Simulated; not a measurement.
Theory: DFT PBE, scalar-relativistic, plane waves, PAW, and for the lanthanide a 4f-in-core norm-conserving potential. Cutoff 630 eV, Γ-centred meshes of about 0.25 Å⁻¹ or finer for metals and 0.3 Å⁻¹ for insulators (2π included), Gaussian smearing. No spin polarisation.

Temperature and zero-point effects are left out.

Two relaxed structures of Dy2H:

1.

```yaml
crystal:
  lattice:
    - [3.61681, 0.00000, 0.00000]
    - [-1.80840, 3.13225, 0.00000]
    - [0.00000, 0.00000, 5.56132]
  atoms:
    - { symbol: Dy, position: [0.33333, 0.66667, 0.24432] }
    - { symbol: Dy, position: [0.66667, 0.33333, 0.75568] }
    - { symbol: H, position: [0.00000, 0.00000, 0.00000] }
```

2.

```yaml
crystal:
  lattice:
    - [3.72119, 0.00000, 0.00000]
    - [-1.86059, 3.22264, 0.00000]
    - [0.00000, 0.00000, 11.08245]
  atoms:
    - { symbol: Dy, position: [0.00000, 0.00000, 0.00000] }
    - { symbol: Dy, position: [0.00000, 0.00000, 0.50000] }
    - { symbol: Dy, position: [0.33333, 0.66667, 0.75000] }
    - { symbol: Dy, position: [0.66667, 0.33333, 0.25000] }
    - { symbol: H, position: [0.00000, 0.00000, 0.25000] }
    - { symbol: H, position: [0.00000, 0.00000, 0.75000] }
```

**Question.** Which is lower in energy, and by how much?

**Answer.** Cell 2 is lower, by 15 meV/atom. Cell 1 has the anti-cadmium iodide type, space group P-3m1 (No. 164), 21.0 Å³/atom and no gap on its mesh; cell 2 has space group P6_3/mmc (No. 194), 22.2 Å³/atom and no gap. Counting H atoms around Dy (those within 1.25 times the shortest such distance or 1.15 times the sum of covalent radii; a slash parts the counts of unlike sites), cell 1 has Dy 3 and cell 2 has Dy 2/3. The lower one is the more open, so pressure narrows the difference. In cell 1, Dy has 3 H at 2.49 Å and 12 Dy at 3.43–3.62 Å; H has 6 Dy at 2.49 Å. In cell 2, around Dy on a site of symmetry -3m lie 2 H at 2.77 Å, 6 Dy at 3.51 Å and 6 Dy at 3.72 Å; Dy on a site of symmetry -6m2 is surrounded by 3 H at 2.15 Å, 6 Dy at 3.51 Å and 6 Dy at 3.72 Å; H is surrounded by 3 Dy at 2.15 Å and 2 Dy at 2.77 Å. Both come from trial cells of a structure search, whose lowest cell (P-4m2, 22.7 Å³/atom) lies 15 meV/atom below the lower of the two.

For metals, differences of a few meV/atom aren't resolved. With hydrogen, zero-point motion can shift such differences by 10 meV/atom or more. With atoms moved at random, cell 1 came back. Cell 2 had no clear such test and can be a saddle point. Some types were kept out of the candidates beforehand, so the set may lack a known form.

The lanthanide is trivalent by construction, without f bands, f moments or other valences.

Timing: 3 of the runs behind this (PBE cell relaxation; inputs of 3 to 6 atoms) took 1.9 to 2.9 min of wall time each, on one thread of Intel Xeon Platinum 8259CL (Skylake/Cascade Lake). Launch command: `dft run input.yaml --threads 1 --pin off --max-ram 2816MiB --backend cpu --events-out ev --progress --plain --runs-dir out`. The hosts were shared, and the program was a development build.
